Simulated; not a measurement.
These are results of DFT PBE, scalar-relativistic, plane waves, PAW, not measurements. Settings: cutoff 420 eV, Γ-centred meshes spaced at most about 0.3 Å⁻¹, and about 0.25 Å⁻¹ or finer for metals (2π included), Gaussian smearing. Spin is collinear in cells that carry moments; the others ran without spin or lost their moments.

These are static total energies at zero pressure.

**Question.** Which of these relaxed structures of NbSnTe4 is the lowest in energy?
A.
(parallel moments up to 2.5 μB)
```xyz
6
Lattice="0.0000 4.4384 4.4384 4.4384 0.0000 4.4384 4.4384 4.4384 0.0000" Properties=species:S:1:pos:R:3 pbc="T T T"
Nb    4.4384    4.4384    4.4384
Sn    2.2192    2.2192    2.2192
Te    5.5539    5.5539    7.7614
Te    5.5539    7.7614    5.5539
Te    7.7614    5.5539    5.5539
Te    7.7614    7.7614    7.7614
```

B.
(no moments)
```xyz
6
Lattice="3.3677 0.0000 0.0000 0.0000 3.3677 0.0000 0.0000 0.0000 16.6415" Properties=species:S:1:pos:R:3 pbc="T T T"
Nb    0.0000    0.0000    0.0000
Sn    0.0000    0.0000    8.3208
Te    1.6838    1.6838    5.8950
Te    1.6838    1.6838   14.9158
Te    1.6838    1.6838    1.7258
Te    1.6838    1.6838   10.7465
```

C.
(no moments)
```xyz
6
Lattice="6.1615 0.0000 0.0000 -3.0807 5.3360 0.0000 0.0000 0.0000 5.2181" Properties=species:S:1:pos:R:3 pbc="T T T"
Nb    0.0000    0.0000    0.0000
Sn    3.0807    1.7787    0.0000
Te    0.0000    3.5573    0.0000
Te    1.5938    4.4775    2.6090
Te   -1.5938    4.4775    2.6090
Te    0.0000    1.7169    2.6090
```

**Answer.** B. The next of these, C, lies 0.58 eV/atom higher. Forms: B P4/mmm; C P-6m2; A F-43m. Counting Te atoms around Nb and Sn (those within 1.25 times the shortest such distance or 1.15 times the sum of covalent radii, 1.27 where that leaves under three; a plus sign parts nearer from farther groups; the shortest distance is added where it exceeds 1.18 times the sum of covalent radii): B has Nb 8, Sn 8 from 3.4 Å; C has Nb 6+3, Sn 3+12 from 3.6 Å; A has Nb 12 from 3.7 Å, Sn 12 from 3.7 Å. C holds Te–Te units of three or more atoms (shortest 2.97 Å) (bonds between like non-metal atoms; other contacts aren't counted). All come from invented guesses.

No dispersion correction is applied, so the spacing and binding between layers, chains or molecules are poorly described (P4/mmm), and this can change margins and order among such cells. Spin–orbit coupling, which can matter for Te, is left out. The magnetic state reached may not be the lowest. Cells relaxed within their symmetry can be saddle points. Some candidate types were left out of the draw beforehand, so a known form may be missing.
